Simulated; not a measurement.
# Which starts lead to the lowest Rb2PdC2 cell?

All numbers below come from DFT PBE, scalar-relativistic, plane waves, PAW. Each cell gets a short relaxation within its symmetry: 420 eV, a coarse mesh through Γ, smearing of 0.2 eV, at most 16 steps to 0.08 eV/Å and 0.8 GPa. No spin polarisation. Energies are free energies per atom, good to about 0.1 eV/atom between metallic cells, end volumes are rough, and groups of ends are read at 0.1 Å.

The candidates are structure types from databases with the species swapped and random cells on Wyckoff sites, with guessed sizes.

| # | made from | sites | V start (Å³/atom) |
| --- | --- | --- | --- |
| 1 | La2Cu2I cell (P-6m2) | Rb 2h; Pd 1b; C 1e, 1a | 26.2 |
| 2 | random sites (P4/mmm) | Rb 2f; Pd 1a; C 2e | 27.9 |
| 3 | random sites (P6/mmm) | Rb 2d; Pd 1b; C 2c | 30.0 |
| 4 | random sites (I4mm) | Rb 2a, 2a; Pd 2a; C 4b | 25.8 |
| 5 | random sites (P4/mmm) | Rb 2e; Pd 1c; C 1b, 1d | 26.5 |
| 6 | LaB2C2 cell (P4/mbm) | Rb 4h; Pd 2a; C 4h | 20.4 |
| 7 | random sites (P-62m) | Rb 4h; Pd 2c; C 3f, 1b | 29.4 |
| 8 | Tm2AlSi2 cell (Immm) | Rb 4j; Pd 2a; C 4h | 26.0 |
| 9 | random sites (P4/mmm) | Rb 1d, 1b; Pd 1a; C 2f | 28.4 |
| 10 | ScCo2Si2 cell (I4/mmm) | Rb 4e; Pd 2a; C 4d | 24.2 |
| 11 | random sites (Immm) | Rb 4j; Pd 2b; C 4i | 24.7 |
| 12 | random sites (Cmcm) | Rb 4b, 4c; Pd 4a; C 8f | 24.8 |
| 13 | random sites (P4/mmm) | Rb 1b, 1c; Pd 1a; C 2g | 25.3 |
| 14 | random sites (R3m) | Rb 3a, 3a; Pd 3a; C 3a, 3a | 25.0 |
| 15 | Gd2SO2 cell (P-3m1) | Rb 2d; Pd 1a; C 2d | 22.3 |
| 16 | random sites (P6mm) | Rb 2b; Pd 1a; C 2b | 29.7 |
| 17 | NdSi2Pd2 cell (I4/mmm) | Rb 4d; Pd 2a; C 4e | 24.9 |
| 18 | Mg2ZnP2 cell (P3m1) | Rb 1c, 1b; Pd 1a; C 1a, 1c | 25.9 |
| 19 | random sites (P6_3mc) | Rb 2b, 2b; Pd 2a; C 2a, 2b | 30.8 |
| 20 | random sites (I4/mmm) | Rb 4d; Pd 2b; C 4e | 26.2 |
| 21 | random sites (C2) | Rb 2b, 2a; Pd 2a; C 4c | 26.6 |
| 22 | random sites (C2/m) | Rb 4f; Pd 2c; C 2d, 2a | 24.8 |
| 23 | random sites (C2/m) | Rb 4f; Pd 2c; C 4e | 24.5 |
| 24 | Na2PtC2 cell (P-3m1) | Rb 2d; Pd 1a; C 2c | 28.6 |
| 25 | random sites (Pmmn) | Rb 4e; Pd 2a; C 4e | 27.4 |
| 26 | Gd2CCl2 cell (P-3m1) | Rb 2d; Pd 1b; C 2d | 23.3 |
| 27 | Cs2HgO2 cell (I4/mmm) | Rb 4e; Pd 2a; C 4e | 23.1 |
| 28 | Na2CN2 cell (C2/m) | Rb 4i; Pd 2a; C 4i | 21.6 |
| 29 | random sites (P2/m) | Rb 1e, 1d; Pd 1f; C 2i | 29.8 |
| 30 | random sites (P6/mmm) | Rb 2d; Pd 1a; C 2e | 28.8 |
| 31 | random sites (Pmm2) | Rb 2g; Pd 1c; C 2h | 27.5 |

Question: What does the screen give?

Answer: The lowest end has space group P-3m1 (No. 164) and 27.3 Å³/atom; only candidate 24 reaches it. The lowest start before relaxing, candidate 24, is that one.

```tsv
#	E start (eV/atom)	E end (eV/atom)	end group	V end (Å³/atom)	finished	same end as
24	0.35	0.00	P-3m1	27.3	yes	-
30	0.92	0.13	P6/mmm	29.2	yes	-
12	2.08	0.18	Cmcm	28.2	yes	-
25	1.09	0.28	Pmmn	24.9	yes	-
11	3.16	0.30	Immm	24.5	stopped early	25
31	1.30	0.46	Pmm2	34.0	stopped early	-
14	1.26	0.59	R3m	23.8	yes	-
8	1.99	0.72	Immm	21.2	yes	-
29	3.04	0.76	P2/m	28.0	stopped early	-
17	2.72	0.82	I4/mmm	24.9	yes	-
1	2.11	1.05	P-6m2	15.8	yes	-
26	3.61	1.11	P-3m1	16.0	stopped early	-
15	3.06	1.19	P-3m1	14.9	stopped early	-
7	2.19	1.24	P-62m	23.1	yes	-
4	2.61	1.26	I4/mmm	23.3	stopped early	-
21	1.86	1.43	C2	34.3	yes	-
28	2.65	1.48	C2/m	29.5	yes	-
27	1.62	1.48	I4/mmm	29.1	yes	-
20	2.26	1.49	I4/mmm	35.5	yes	-
18	2.26	1.61	P3m1	25.4	stopped early	-
22	1.87	1.65	C2/m	27.2	yes	-
5	1.83	1.67	P4/mmm	29.2	yes	-
13	2.24	1.67	P4/mmm	43.1	yes	-
19	3.16	1.69	P6_3/mmc	20.6	yes	-
23	3.01	1.72	C2/m	20.1	stopped early	-
9	2.10	1.76	P4/mmm	20.8	yes	-
10	2.79	2.18	I4/mmm	18.2	stopped early	-
16	3.12	2.33	P6/mmm	20.8	yes	-
6	4.84	2.83	P4/mbm	22.1	stopped early	-
3	3.12	2.96	P6/mmm	29.1	yes	-
2	3.28	3.11	P4/mmm	38.5	yes	-
```

Energies count from the lowest end; groups are read at 0.1 Å. Cells stopped early, at the step cap or the time limit, are upper bounds. Ends are matched loosely, so a merged end can be a slightly distorted copy, and ends listed apart can be strained forms of one structure.

The runs shown took about 9.5 CPU minutes on AMD EPYC 9R45 96-Core Processor (Zen 5), a shared host. Some candidate types were left out of the draw beforehand, so a known form may be missing.
